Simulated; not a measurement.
A crystal relaxed with r2SCAN has space group Pm-3m (No. 221) and a = 3.460 Å.

```tsv
atom	site	x	y	z
Xx	1a	0.0000	0.0000	0.0000
Cl	1b	0.5000	0.5000	0.5000
```

r2SCAN gives an indirect gap of 4.92 eV, from M to Γ; the least direct gap is 5.45 eV at Γ. HSE06 gives an indirect gap of 5.43 eV, from M to Γ; the least direct gap is 5.99 eV at Γ. Meshes: r2SCAN 8×8×8, HSE06 6×6×6. r2SCAN's ε∞ is 2.6 in all directions.

Task: Which element is Xx?
A. Li
B. Na
C. H
D. K

Result: B. Xx is Na: NaCl, CsCl type. Na has 8 Cl at 3.00 Å; Cl has 8 Na at 3.00 Å.

Note: simulated data, non-magnetic, for a generated structure that need not be the stable one.

The meshes of the hybrids are coarse, so their gaps aren't converged to the digits shown.

Time and hardware: 8 timed runs behind this (inputs of 2 atoms) needed 0.66 to 17 s of wall time each (median 3.3 s), on 4 threads of AMD EPYC 7R43 (Zen 3). The hosts were shared, so the times are rough. The program was a development build.
